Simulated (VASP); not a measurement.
# Si8NiH (an interface model) in VASP: relaxation of the atoms with PBE

Aim: the relaxation of the atoms of Si8NiH (an interface model) with PBE.

All numbers are computed with VASP 6.6.1; they aren't measurements. Logs are shortened: lines on timing, memory, paths and dates and some standing lists are left out, and cuts for length are marked.

**1. The structure**

The cell holds a interface, 10 atoms: a = 3.867 Å, b = 3.867 Å, c = 24.359 Å, α = 90.00°, β = 90.00°, γ = 120.00°.

The cell was built by a generator and needn't be a form met in nature.

**2. Relaxation of the atoms, PBE**

File INCAR:

```
PREC = Accurate ; ENCUT = 520
EDIFF = 1E-6 ; ISMEAR = 1
SIGMA = 0.1 ; LREAL = F
LASPH = T ; NELM = 120
ALGO = Normal ; ISIF = 2
LWAVE = F ; LCHARG = F
LDIPOL = T ; IDIPOL = 3
DIPOL = 0.5 0.5 0.513 ; GGA = PE
IBRION = 2 ; NSW = 90
EDIFFG = -0.02 ; KPAR = 4
```

File KPOINTS:

```
Automatic mesh
0
Gamma
  10 10 1
```

File POSCAR:

```
Si8NiH
1.0
    3.8668983000      0.0000000000      0.0000000000
   -1.9334491000      3.3488322000      0.0000000000
    0.0000000000      0.0000000000     24.3587415900
Si Ni H
8 1 1
Direct
    0.0000000000      0.0000000000      0.3078976800
    0.6666670000      0.3333330000      0.3403021000
    0.6666670000      0.3333330000      0.4375153700
    0.3333330000      0.6666670000      0.4699197900
    0.3333330000      0.6666670000      0.5671330600
    0.0000000000      0.0000000000      0.5995374800
    0.0000000000      1.0000000000      0.6898541400
    0.3333330000      0.6666670000      0.7536818600
    0.6666670000      0.3333330000      0.7217659200
    0.0000000000      0.0000000000      0.2463181400
```

Potentials or basis: VASP PAW PBE potentials, release 64 (Si, Ni, H).

Run with:

```console
cat potpaw_PBE.64/Si/POTCAR potpaw_PBE.64/Ni/POTCAR potpaw_PBE.64/H/POTCAR > POTCAR
mpirun -np 4 vasp_std > vasp.out
```

OUTCAR:

```text
PREC = Accurate
   ENCUT = 520
   EDIFF = 1E-6
   ISMEAR = 1
   LREAL = F
   LASPH = T
   NELM = 120
   ISIF = 2
   GGA = PE
   IBRION = 2
   NSW = 90
   EDIFFG = -0.02

 ion  position               nearest neighbor table
   1  0.000  0.000  0.308-  10 1.50   2 2.37   2 2.37   2 2.37
   2  0.667  0.333  0.340-   1 2.37   1 2.37   1 2.37   3 2.37
   3  0.667  0.333  0.438-   4 2.37   4 2.37   4 2.37   2 2.37
   4  0.333  0.667  0.470-   3 2.37   3 2.37   3 2.37   5 2.37
   5  0.333  0.667  0.567-   6 2.37   6 2.37   6 2.37   4 2.37
   6  0.000  0.000  0.600-   7 2.20   5 2.37   5 2.37   5 2.37
   7  0.000  0.000  0.690-   6 2.20   9 2.36   9 2.36   9 2.36   8 2.72   8 2.72   8 2.72
   8  0.333  0.667  0.754-   9 2.36   9 2.36   9 2.36   7 2.72   7 2.72   7 2.72
   9  0.667  0.333  0.722-   7 2.36   7 2.36   7 2.36   8 2.36   8 2.36   8 2.36
  10  0.000  0.000  0.246-   1 1.50

  LATTYP: Found a hexagonal cell.
 ALAT       =     3.8668983000
 C/A-ratio  =     6.2992971887

  Lattice vectors:

 A1 = (   3.8668983000,   0.0000000000,   0.0000000000)
 A2 = (  -1.9334491000,   3.3488322000,   0.0000000000)
 A3 = (   0.0000000000,   0.0000000000,  24.3587415900)

Analysis of symmetry for initial positions (statically):
=====================================================================
 Subroutine PRICEL returns:
 Original cell was already a primitive cell.

 Routine SETGRP: Setting up the symmetry group for a
 hexagonal supercell.

 Subroutine GETGRP returns: Found  6 space group operations
 (whereof  6 operations were pure point group operations)
 out of a pool of 24 trial point group operations.

The static configuration has the point symmetry C_3v.

Analysis of symmetry for dynamics (positions and initial velocities):
=====================================================================
 Subroutine PRICEL returns:
 Original cell was already a primitive cell.

 Routine SETGRP: Setting up the symmetry group for a
 hexagonal supercell.

 Subroutine GETGRP returns: Found  6 space group operations
 (whereof  6 operations were pure point group operations)
 out of a pool of 24 trial point group operations.

The dynamic configuration has the point symmetry C_3v.

 Subroutine INISYM returns: Found  6 space group operations
 (whereof  6 operations are pure point group operations),
 and found     1 'primitive' translations

----------------------------------------------------------------------------------------

                                     Primitive cell

  volume of cell :     315.4358

  direct lattice vectors                    reciprocal lattice vectors
     3.866898300  0.000000000  0.000000000     0.258605198  0.149305775  0.000000000
    -1.933449100  3.348832200  0.000000000     0.000000000  0.298611558  0.000000000
     0.000000000  0.000000000 24.358741590     0.000000000  0.000000000  0.041053024

  length of vectors
     3.866898300  3.866898308 24.358741590     0.298611558  0.298611558  0.041053024

  position of ions in fractional coordinates (direct lattice)
     0.000000000  0.000000000  0.307897680
     0.666667000  0.333333000  0.340302100
     0.666667000  0.333333000  0.437515370
     0.333333000  0.666667000  0.469919790
     0.333333000  0.666667000  0.567133060
     0.000000000  0.000000000  0.599537480
     0.000000000  0.000000000  0.689854140
     0.333333000  0.666667000  0.753681860
     0.666667000  0.333333000  0.721765920
     0.000000000  0.000000000  0.246318140

  ion indices of the primitive-cell ions
   primitive index   ion index
                 1           1
                 2           2
                 3           3
                 4           4
                 5           5
                 6           6
                 7           7
                 8           8
                 9           9
                10          10

----------------------------------------------------------------------------------------

 KPOINTS: Automatic mesh

Automatic generation of k-mesh.
 Grid dimensions read from file:
 generate k-points for:   10   10    1

 Generating k-lattice:

  Cartesian coordinates                     Fractional coordinates (reciprocal lattice)
     0.025860520  0.014930578  0.000000000     0.100000000  0.000000000  0.000000000
     0.000000000  0.029861156  0.000000000     0.000000000  0.100000000  0.000000000
     0.000000000  0.000000000  0.041053024     0.000000000  0.000000000  1.000000000

  Length of vectors
     0.029861156  0.029861156  0.041053024

  Shift w.r.t. Gamma in fractional coordinates (k-lattice)
     0.000000000  0.000000000  0.000000000

 Subroutine IBZKPT returns following result:
 ===========================================

 Found     14 irreducible k-points:

 Following reciprocal coordinates:
            Coordinates               Weight
  0.000000  0.000000  0.000000      1.000000
  0.100000  0.000000  0.000000      6.000000
  0.200000  0.000000  0.000000      6.000000
  0.300000  0.000000  0.000000      6.000000
  0.400000  0.000000  0.000000      6.000000
  0.500000 -0.000000  0.000000      3.000000
  0.100000  0.100000  0.000000      6.000000
  0.200000  0.100000  0.000000     12.000000
  0.300000  0.100000  0.000000     12.000000
  0.400000  0.100000  0.000000     12.000000
  0.200000  0.200000  0.000000      6.000000
  0.300000  0.200000  0.000000     12.000000
  0.400000  0.200000  0.000000      6.000000
  0.300000  0.300000  0.000000      6.000000
   k-points           NKPTS =     14   k-points in BZ     NKDIM =     14   number of bands    NBANDS=     27
   number of dos      NEDOS =    301   number of ions     NIONS =     10
   total plane-waves  NPLWV = 172800
   dimension x,y,z NGX =    30 NGY =   30 NGZ =  192
   dimension x,y,z NGXF=    60 NGYF=   60 NGZF=  384
   ions per type =               8   1   1
   NGX,Y,Z   is equivalent  to a cutoff of  12.90, 12.90, 13.10 a.u.
   NGXF,Y,Z  is equivalent  to a cutoff of  25.80, 25.80, 26.21 a.u.
 SYSTEM =  unknown system
   PREC   = accura    normal or accurate (medium, high low for compatibility)
   ISTART =      0    job   : 0-new  1-cont  2-samecut
   ICHARG =      2    charge: 1-file 2-atom 10-const
   ISPIN  =      1    spin polarized calculation?
   LNONCOLLINEAR =      F non collinear calculations
   LSORBIT =      F    spin-orbit coupling
   LASPH  =      T    aspherical Exc in radial PAW
   ENCUT  =  520.0 eV  38.22 Ry    6.18 a.u.   7.19  7.19 45.29*2*pi/ulx,y,z
   NELM   =    120;   NELMIN=  2; NELMDL= -5     # of ELM steps
   EDIFF  = 0.1E-05   stopping-criterion for ELM
   LREAL  =      F    real-space projection
   EDIFFG = -.2E-01   stopping-criterion for IOM
   NSW    =     90    number of steps for IOM
   IBRION =      2    ionic relax: 0-MD 1-quasi-New 2-CG
   NFREE  =      1    steps in history (QN), initial steepest desc. (CG)
   ISIF   =      2    stress and relaxation
   ISYM   =      2    0-nonsym 1-usesym 2-fastsym
   POTIM  = 0.5000    time-step for ionic-motion
   TEBEG  =    0.0;   TEEND  =   0.0 temperature during run
   PSTRESS=    0.0 pullay stress
   NELECT =      43.0000    total number of electrons
   NUPDOWN=      -1.0000    fix difference up-down
   EMIN   =  10.00;   EMAX   =-10.00  energy-range for DOS
   EFERMI =   0.00;   METHOD = LEGACY
   ISMEAR =     1;   SIGMA  =   0.10  broadening in eV -4-tet -1-fermi 0-gaus
   EFERMI_NEDOS =   21; number of points for ismear=-14 and -15
   IALGO  =     38    algorithm
   IMIX   =      4    mixing-type and parameters
     AMIX     =   0.40;   BMIX     =  1.00
     AMIX_MAG =   1.60;   BMIX_MAG =  1.00
  volume/ion in A,a.u.               =      31.54       212.87
  Fermi-wavevector in a.u.,A,eV,Ry     =   0.842547  1.592182  9.658571  0.709885
  Thomas-Fermi vector in A             =   1.957271
   LORBIT       =      0    0 simple, 1 ext, 2 COOP (PROOUT), +10 PAW based schemes
   GGA     = PE    functional components
   LHFCALC =     F    Hartree Fock is set to
   AEXX    =    0.0000 exact exchange contribution
   IVDW    =     0    specifies the selected vdW correction
   LEPSILON=     F    determine dielectric tensor
   LRPA    =     F    only Hartree local field effects (RPA)
 conjugate gradient relaxation of ions
 non-spin polarized calculation
 Methfessel and Paxton  Order N= 1 SIGMA  =   0.10
  energy-cutoff  :      520.00
  volume of cell :      315.44
 maximum number of plane-waves:      8541
 NGX is ok and might be reduce to    30
   NGX = 15   NGY = 15   NGZ = 91

 dipolmoment           0.000000      0.000000     -0.006679 electrons x Angstroem

--------------------------------------- Ionic step        1  -------------------------------------------

 number of electron      43.0000005 magnetization

 Free energy of the ion-electron system (eV)
  ---------------------------------------------------
  ext. energy  EPLUGINS =         0.00000000
  ---------------------------------------------------
  free energy    TOTEN  =       -51.72911387 eV

  energy without entropy =      -51.73228546  energy(sigma->0) =      -51.73017107

------------------------ aborting loop because EDIFF is reached ----------------------------------------

 vacuum level on the upper side and lower side of the slab       (xc-potential included)        -0.192        -0.598

  FORCE on cell =-STRESS in cart. coord.  units (eV):
  Direction    XX          YY          ZZ          XY          YZ          ZX
  --------------------------------------------------------------------------------------
  -------------------------------------------------------------------------------------
  Total       -2.8087314     -2.8087315      2.4816516     -0.0000000      0.0000000     -0.0000000
  in kB      -14.2662495    -14.2662498     12.6049293     -0.0000002      0.0000000     -0.0000000
  external PRESSURE =      -5.3091900 kB  Pullay stress =       0.0000000 kB
[... 113 lines left out ...]
  FREE ENERGIE OF THE ION-ELECTRON SYSTEM (eV)
  ---------------------------------------------------
  free  energy   TOTEN  =       -51.9269215608 eV

  energy  without entropy=      -51.9322356639  energy(sigma->0) =      -51.92869293

[... ionic steps 4 to 19 ...]

--------------------------------------- Ionic step       20  -------------------------------------------

 number of electron      42.9999997 magnetization

------------------------ aborting loop because EDIFF is reached ----------------------------------------
[... 83 lines left out ...]
--------------------------------------- Ionic step       22  -------------------------------------------

 number of electron      42.9999997 magnetization

 dipolmoment           0.000000      0.000000      0.038360 electrons x Angstroem

 Free energy of the ion-electron system (eV)
  ---------------------------------------------------
  ext. energy  EPLUGINS =         0.00000000
  ---------------------------------------------------
  free energy    TOTEN  =       -51.97636653 eV

  energy without entropy =      -51.97237644  energy(sigma->0) =      -51.97503650

 E-fermi :   0.9195     XC(G=0):  -5.9347

 val. band max:        0.9158620104   @ k =   0.1000   0.0000   0.0000
 cond. band min:       0.9246668259   @ k =   0.3000   0.2000   0.0000
 fundamental gap:      0.0088048154
 Fermi energy:         0.9195105622

 k-point     1 :       0.0000    0.0000    0.0000
  band No.  band energies     occupation
      1     -10.6166      2.00000
      2     -10.3092      2.00000
      3      -9.7226      2.00000
      4      -8.9329      2.00000
      5      -5.6216      2.00000
      6      -4.6657      2.00000
[... 409 lines left out ...]
     26       4.0297      0.00000
     27       4.6599      0.00000

------------------------ aborting loop because EDIFF is reached ----------------------------------------

 vacuum level on the upper side and lower side of the slab       (xc-potential included)         0.071        -0.448

  FORCE on cell =-STRESS in cart. coord.  units (eV):
  Direction    XX          YY          ZZ          XY          YZ          ZX
  --------------------------------------------------------------------------------------
  -------------------------------------------------------------------------------------
  Total       -1.6613730     -1.6613730     -0.0043515     -0.0000000      0.0000000     -0.0000000
  in kB       -8.4385288     -8.4385290     -0.0221023     -0.0000001      0.0000000     -0.0000000
  external PRESSURE =      -5.6330533 kB  Pullay stress =       0.0000000 kB
[... 25 lines left out ...]
  FREE ENERGIE OF THE ION-ELECTRON SYSTEM (eV)
  ---------------------------------------------------
  free  energy   TOTEN  =       -51.9763665252 eV

  energy  without entropy=      -51.9723764444  energy(sigma->0) =      -51.97503650

 reached required accuracy - stopping structural energy minimisation

 vacuum level on the upper side and lower side of the slab         6.052         5.525
```

It took 9.5 min on 4 MPI ranks of Intel Xeon 6975P-C (Granite Rapids), shared host; peak memory 0.53 GiB.

What came out:

- Free energy: -51.9764 eV
- Energy gained by relaxing: 24.7 meV/atom
- Ionic steps: 22
- Largest force after relaxing: 0.019 eV/Å
- Band gap on the k mesh: none (metal or under the smearing width)

Forces in eV/Å, atoms in the order of the input:
```
Si   0.000  0.000 -0.003
Si   0.000  0.000  0.007
Si   0.000  0.000  0.005
Si   0.000  0.000  0.008
Si   0.000  0.000 -0.002
Si   0.000  0.000  0.005
Si   0.000  0.000 -0.001
Si   0.000  0.000 -0.007
Ni   0.000  0.000  0.007
H    0.000  0.000 -0.019
```

The path:
| step | energy change (eV) | largest force (eV/Å) | pressure (GPa) |
| --- | --- | --- | --- |
| 1 | 0.0000 | 2.2653 | -0.53 |
| 2 | -0.1971 | 0.4873 | -0.54 |
| 3 | -0.1978 | 0.4947 | -0.56 |
| 4 | -0.2238 | 0.3433 | -0.50 |
| 5 | -0.2367 | 0.2990 | -0.37 |
| 6 | -0.2423 | 0.2531 | -0.40 |
| 7 | -0.2428 | 0.1347 | -0.39 |
| 8 | -0.2448 | 0.0704 | -0.39 |
| 9 | -0.2449 | 0.0837 | -0.38 |
| 10 | -0.2456 | 0.0394 | -0.39 |
| 11 | -0.2459 | 0.0584 | -0.40 |
| 12 | -0.2462 | 0.0649 | -0.42 |
| 13 | -0.2462 | 0.0762 | -0.40 |
| 14 | -0.2465 | 0.0444 | -0.44 |
| 15 | -0.2466 | 0.0354 | -0.46 |
| 16 | -0.2468 | 0.0295 | -0.46 |
| 17 | -0.2468 | 0.0453 | -0.48 |
| 18 | -0.2470 | 0.0336 | -0.49 |
| 19 | -0.2471 | 0.0571 | -0.52 |
| 20 | -0.2472 | 0.0229 | -0.54 |
| 21 | -0.2472 | 0.0234 | -0.54 |
| 22 | -0.2473 | 0.0190 | -0.56 |

Final structure:
```
CELL_PARAMETERS angstrom
3.86690 0.00000 0.00000
-1.93345 3.34883 0.00000
0.00000 0.00000 24.35874
ATOMIC_POSITIONS crystal
Si 0.00000 0.00000 0.30793
Si 0.66667 0.33333 0.33907
Si 0.66667 0.33333 0.43610
Si 0.33333 0.66667 0.46838
Si 0.33333 0.66667 0.56567
Si 0.00000 0.00000 0.59766
Si 0.00000 0.00000 0.69466
Si 0.33333 0.66667 0.75002
Ni 0.66667 0.33333 0.72821
H 0.00000 0.00000 0.24622
```

Spin polarisation is off, so any magnetic state and its effect on volume and gap are missing.
